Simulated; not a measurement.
# YbZn (CsCl type): zero-pressure volume and bulk modulus with revPBE

An exercise on one series of results from a longer session: the logs are not shown, and one member is left open.

Method: DFT revPBE, scalar-relativistic, plane waves, PAW.

## The system as given

It takes space group Pm-3m (No. 221, cubic). The conventional cell has a = 3.629 Å, b = 3.629 Å, c = 3.629 Å, α = 90.00°, β = 90.00°, γ = 90.00°. Yb (site symmetry m-3m) is surrounded by 8 Zn at 3.14 Å. Zn (site symmetry m-3m) is surrounded by 8 Yb at 3.14 Å.

Structure file:

```
CELL_PARAMETERS angstrom
3.62900 0.00000 0.00000
0.00000 3.62900 0.00000
0.00000 0.00000 3.62900
ATOMIC_POSITIONS crystal
Yb 0.00000 0.00000 0.00000
Zn 0.50000 0.50000 0.50000
```

An earlier run on this cell at PBE gave -1.42 GPa at 23.896 Å³/atom (8×8×8 mesh), a metal on this mesh.

Set-up of the first run:

Contents of input.yaml:

```yaml
crystal:
  lattice:
    - [3.6289993118, 0.0, 0.0]
    - [0.0, 3.6289993118, 0.0]
    - [0.0, 0.0, 3.6289993118]
  atoms:
    - { symbol: Yb, position: [0.0, 0.0, 0.0] }
    - { symbol: Zn, position: [0.5, 0.5, 0.5] }
basis:
  ecutwfc: 420
  ecutrho_ratio: 4
kpoints:
  mp_grid: { grid: [8, 8, 8] }
hamiltonian:
  xc: revpbe
scf:
  occupations: { method: gaussian, width: 0.05 }
output:
  forces: true
  stress: true
  eigenvalues: true
```

Launch:

```bash
> dft run input.yaml --threads 4 --pin off --max-ram 6144MiB --backend cpu --events-out ev --progress --plain --runs-dir out
```

Among the steps run: At the given cell; Stepping to 23.992 Å³/atom; Volume × 0.98 of the new zero; Volume × 1.02 of the new zero; Volume × 0.96 of the new zero; Volume × 1.04 of the new zero.

One table of the session follows, with a row left open; its other results are not shown here.

It belongs to the step «Energy and pressure against volume». 

```
volume (Å³/atom)  energy (meV/atom)  pressure (GPa)
          23.032               5.08            1.75
          23.512                  ?               ?
          23.992               0.00            0.02
          24.472               1.08           -0.71
          24.952               4.23           -1.36
```

**Question.** Estimate the row for volume (Å³/atom) = 23.512.

Worked estimate for «energy (meV/atom)». A straight line through the neighbours (23.032, 5.08) and (23.992, 0.00) gives 5.08 + (0.00 − 5.08) × (23.512 − 23.032) / (23.992 − 23.032) = 2.54; a parabola fitted to 3 rows on both sides gives 1.33.

The run gave: energy (meV/atom): 1.25; pressure (GPa): 0.84. In «energy (meV/atom)» the line misses by +1.29 and the parabola by +0.08.

Wall time of the runs with 2 atoms in the input, where recorded: revPBE single point (6 runs), 1.4 to 2.3 s each; PBE single point, 2 s. They ran on 4 threads of Arm Neoverse N1. This isn't a like-for-like benchmark. The hosts were shared, so the times are rough. The program was a development build.
